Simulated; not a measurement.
**Computed properties of LuBi**

```
CELL_PARAMETERS angstrom
5.29739 0.00000 0.00000
-2.64870 4.58768 0.00000
0.00000 0.00000 6.17396
ATOMIC_POSITIONS crystal
Lu 0.33333 0.66667 0.93800
Lu 0.66667 0.33333 0.43800
Bi 0.33333 0.66667 0.43800
Bi 0.66667 0.33333 0.93800
```

Atoms are numbered in the order listed.

The cell was built from the wurtzite type and relaxed in the same program, and has space group P6_3/mmc; it needn't be a known or the stable phase. The relaxation left the symmetry of that type.

No spin–orbit coupling, which matters for the heavy atoms here.

Levels of theory: DFT, PBE, all-electron LAPW, scalar-relativistic; DFT, PBE, PAW with the program's default frozen-core files, scalar-relativistic.

For LAPW: a Γ-centred 9×9×5 k mesh, Fermi–Dirac smearing of 0.05 eV, basis error target 1 meV/atom, no spin polarisation. PAW takes a cutoff of 420 eV at this cell. The runs share mesh, smearing and spin set-up. Values come from LAPW unless marked.

- Band gap: none: bands cross the Fermi level, a metal
- Density of states at the Fermi level (0.2 eV bin): 0.08 states/eV per cell
- Löwdin charges (with 0.12 e of the cell spilling out of the atomic basis, so their sizes and signs hang on that basis): Lu1 0.58, Bi3 -0.52 e
- Bader charges (from the PAW run): Lu1 +1.55, Bi3 -1.55 e
- Volume per atom: 37.51 Å³
- Pressure at this cell: 0.02 GPa

Run times: of two timed runs behind this (inputs of 4 atoms), the shorter took 70 s of wall time and the longer 2.7 min, on one thread of Arm Neoverse V2. Launch command: `dft run input.yaml --threads 1 --pin off --max-ram 4096MiB --backend cpu --events-out ev --progress --plain --runs-dir out`. The hosts were shared, so the times are rough. The program was a development build.
